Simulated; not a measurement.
All numbers below come from DFT PBE, scalar-relativistic, plane waves, PAW. Settings: cutoff 420 eV, Γ-centred meshes spaced at most about 0.3 Å⁻¹, and about 0.25 Å⁻¹ or finer for metals (2π included), Gaussian smearing. No spin polarisation.

Temperature and zero-point effects are left out.

**Question.** Order these relaxed structures of GaB2As3 by energy, lowest first, with the energy over the lowest of them.
1.

```cif
data_structure
_symmetry_space_group_name_H-M 'P-4m2'
_symmetry_Int_Tables_number 115
_cell_length_a 3.4030
_cell_length_b 3.4030
_cell_length_c 9.3874
_cell_angle_alpha 90.000
_cell_angle_beta 90.000
_cell_angle_gamma 90.000
_cell_volume 108.71
loop_
_atom_site_label
_atom_site_type_symbol
_atom_site_symmetry_multiplicity
_atom_site_Wyckoff_symbol
_atom_site_fract_x
_atom_site_fract_y
_atom_site_fract_z
_atom_site_occupancy
Ga1 Ga 1 a 0.00000 0.00000 0.00000 1
B1 B 2 g 0.00000 0.50000 0.59440 1
As1 As 1 b 0.50000 0.50000 0.00000 1
As2 As 2 g 0.00000 0.50000 0.37222 1
```

2.

```cif
data_structure
_symmetry_space_group_name_H-M 'P6/mmm'
_symmetry_Int_Tables_number 191
_cell_length_a 5.9517
_cell_length_b 5.9517
_cell_length_c 3.1240
_cell_angle_alpha 90.000
_cell_angle_beta 90.000
_cell_angle_gamma 120.000
_cell_volume 95.84
loop_
_atom_site_label
_atom_site_type_symbol
_atom_site_symmetry_multiplicity
_atom_site_Wyckoff_symbol
_atom_site_fract_x
_atom_site_fract_y
_atom_site_fract_z
_atom_site_occupancy
Ga1 Ga 1 a 0.00000 0.00000 0.00000 1
B1 B 2 c 0.66667 0.33333 0.00000 1
As1 As 3 g 0.50000 0.00000 0.50000 1
```

3.

```cif
data_structure
_symmetry_space_group_name_H-M 'P4mm'
_symmetry_Int_Tables_number 99
_cell_length_a 3.9226
_cell_length_b 3.9226
_cell_length_c 6.8888
_cell_angle_alpha 90.000
_cell_angle_beta 90.000
_cell_angle_gamma 90.000
_cell_volume 106.00
loop_
_atom_site_label
_atom_site_type_symbol
_atom_site_symmetry_multiplicity
_atom_site_Wyckoff_symbol
_atom_site_fract_x
_atom_site_fract_y
_atom_site_fract_z
_atom_site_occupancy
Ga1 Ga 1 b 0.50000 0.50000 0.83371 1
B1 B 1 a 0.00000 0.00000 0.43753 1
B2 B 1 b 0.50000 0.50000 0.14239 1
As1 As 2 c 0.50000 0.00000 0.28781 1
As2 As 1 a 0.00000 0.00000 0.73666 1
```

4.

```cif
data_structure
_symmetry_space_group_name_H-M 'Cmc2_1'
_symmetry_Int_Tables_number 36
_cell_length_a 10.7995
_cell_length_b 6.2395
_cell_length_c 5.9174
_cell_angle_alpha 90.000
_cell_angle_beta 90.000
_cell_angle_gamma 90.000
_cell_volume 398.73
loop_
_atom_site_label
_atom_site_type_symbol
_atom_site_symmetry_multiplicity
_atom_site_Wyckoff_symbol
_atom_site_fract_x
_atom_site_fract_y
_atom_site_fract_z
_atom_site_occupancy
Ga1 Ga 4 a 0.50000 0.33046 0.49985 1
B1 B 8 b 0.32756 0.84415 0.50167 1
As1 As 8 b 0.31320 0.84731 0.14160 1
As2 As 4 a 0.50000 0.28642 0.09161 1
```

**Answer.** 4 (0 meV/atom), 3 (513 meV/atom), 2 (847 meV/atom), 1 (863 meV/atom). Forms: cell 4 Cmc2_1; cell 3 P4mm; cell 2 P6/mmm; cell 1 P-4m2. All come from invented guesses.

For metals, differences of a few meV/atom aren't resolved. No dispersion correction is applied, so the spacing and binding between layers, chains or molecules are poorly described (P-4m2), and this can change margins and order among such cells. Cells relaxed within their symmetry can be saddle points. Some candidate types were left out of the draw beforehand, so a known form may be missing.
